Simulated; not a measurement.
# Ac2O3 (La2O3 type): exact exchange against the cheap answer

One table from this session's results is given with a row withheld; the runs are named, their logs left out.

Method: DFT at several levels, plane waves, PAW.

2 further runs of the same task are left out: 1 that didn't finish, 1 set aside as unsound or not needed.

## The system as given

It takes space group P-3m1 (No. 164, trigonal). Conventional cell: a = 4.083 Å, b = 4.083 Å, c = 6.292 Å, α = 90.00°, β = 90.00°, γ = 120.00°. Around Ac (site symmetry 3m) lie 7 O at 2.46 to 2.82 Å. O (site symmetry -3m) is surrounded by 6 Ac at 2.82 Å. O (site symmetry 3m) has 4 Ac at 2.46 to 2.51 Å as nearest neighbours.

Structure file:

```xyz
5
Lattice="4.0827 0.0000 0.0000 -2.0414 3.5357 0.0000 0.0000 0.0000 6.2916" Properties=species:S:1:pos:R:3 pbc="T T T"
Ac    0.0000    2.3572    1.5411
Ac    2.0414    1.1786    4.7505
O     0.0000    0.0000    0.0000
O     0.0000    2.3572    4.0554
O     2.0414    1.1786    2.2362
```

An earlier run on this cell at PBE gave 2.26 GPa at 18.164 Å³/atom (6×6×4 mesh), mesh gap 3.63 eV.

The cell stays fixed from here on.

Levels to run, all on a 4×4×2 mesh: PBE; PBE0 form (fraction 1/ε∞); revPBE0; PBE0 form (fraction 0.3); r²SCAN0 form (fraction 1/ε∞). Hardware: 8 threads of Arm Neoverse V1, shared host.

The first run:

The input, input.yaml:

```yaml
crystal:
  lattice:
    - [4.08271985, 0.0, 0.0]
    - [-2.041359925, 3.5357391066, 0.0]
    - [0.0, 0.0, 6.2916023934]
  atoms:
    - { symbol: Ac, position: [0.3333333333, 0.6666666667, 0.2449502676] }
    - { symbol: Ac, position: [0.6666666667, 0.3333333333, 0.7550497324] }
    - { symbol: O, position: [0.0, 0.0, 0.0] }
    - { symbol: O, position: [0.3333333333, 0.6666666667, 0.6445659572] }
    - { symbol: O, position: [0.6666666667, 0.3333333333, 0.3554340428] }
basis:
  ecutwfc: 600
  ecutrho_ratio: 5
kpoints:
  mp_grid: { grid: [4, 4, 2] }
hamiltonian:
  xc: pbe
scf:
  occupations: { method: gaussian, width: 0.05 }
output:
  forces: true
  stress: true
  eigenvalues: true
  populations: true
  hubbard: { sites: [{ species: Ac, l: f }] }
  write_density: true
  write_potential: true
  elf: true
  volumetric_format: npy
```

Started as:

```console
dft run input.yaml --threads 8 --pin off --max-ram 12288MiB --backend cpu --events-out ev --progress --plain --runs-dir out
```

Among the steps run: PBE; PBE0 form (fraction 1/ε∞); revPBE0; PBE0 form (fraction 0.3); r²SCAN0 form (fraction 1/ε∞).

One table of the session follows, with a row left open; its other results are not shown here.

It belongs to the step «The sweep». 

```
                       level  gap on the mesh (eV)  pressure (GPa)
                         PBE                  3.61             2.3
   PBE0 form (fraction 1/ε∞)                  5.44             0.2
                     revPBE0                  5.82             1.5
    PBE0 form (fraction 0.3)                  6.12            -0.5
r²SCAN0 form (fraction 1/ε∞)                     ?               ?
```

Q: Estimate the row for r²SCAN0 form (fraction 1/ε∞) from the others.

**Answer.** gap on the mesh (eV): 5.92; pressure (GPa): -0.2. In the column «gap on the mesh (eV)» it lies between revPBE0 (5.82) and PBE0 form (fraction 0.3) (6.12).

Against 3.61 eV at PBE, the runs with exact exchange give 5.44 (PBE0 form (fraction 1/ε∞)) to 6.12 eV (PBE0 form (fraction 0.3)). Gaps are over this coarse mesh alone, and total energies of different levels can't be compared. The program warned that the SCF threshold is loose for the stress of this hybrid run.

To keep in mind: Warnings in the runs' records: stress scf threshold loose, stress exchange threshold loose.

Time and hardware: 6 timed runs behind this (inputs of 5 atoms) needed 1 s to 2.2 min of wall time each (median 66 s), on 8 threads of Arm Neoverse V1. Among them: PBE single point, 1 s; PBE fixed-volume relaxation, 8.4 s; revPBE0 single point, 65 s. Each time covers all that its run computed. The machines were shared, and the program was a development build.
